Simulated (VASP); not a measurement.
Crystal: SmS.

```xyz
2
Lattice="4.0215 0.0000 0.0000 -2.0107 3.4827 0.0000 0.0000 0.0000 3.9247" Properties=species:S:1:pos:R:3 pbc="T T T"
Sm    0.0000    0.0000    0.0000
S     2.0107    1.1609    1.9624
```

Measurements of this composition are mostly on another form, of space group No. 225.

Base run:

- Program: VASP 6.6.1
- Functional: r2SCAN
- Potentials or basis: VASP PAW PBE potentials, release 64 (Sm, S)
- Cutoff: 520 eV
- k mesh: 6 × 6 × 5
- Occupations: gaussian, width 0.05 eV
- Spin: collinear spin, ferromagnetic start
- Starting moments: [5.0, 0.0] μB
- Fixed moment: 0 μB
- Hubbard terms: Sm f U = 3 eV

Its results: pressure -3.2 GPa; net moment 0.00 μB per cell; site moments Sm -0.06; S -0.00 μB.

**Question.** The run is repeated on the same cell with these changes: fixed moment from 0 μB to none. What comes out?

**Answer.** Pressure -4.8 GPa; net moment 6.00 μB per cell; site moments Sm +5.44; S -0.08 μB.

Caveats: the magnetic or orbital state may not be the lowest; the PAW data sets were made with another functional, which shifts forces and pressure a little; the moment is held away from its start (some runs); the total moment is fixed, so each spin has its own Fermi level (some runs).

Timing: of two timed runs behind this (r2SCAN+U single point; inputs of 2 atoms), the shorter took 2.3 min of wall time and the longer 5.1 min, on one MPI rank of Intel Xeon 6975P-C (Granite Rapids). Launch command: `mpirun -np 1 vasp_std > vasp.out`. The hosts were shared with other jobs, which can slow a run.
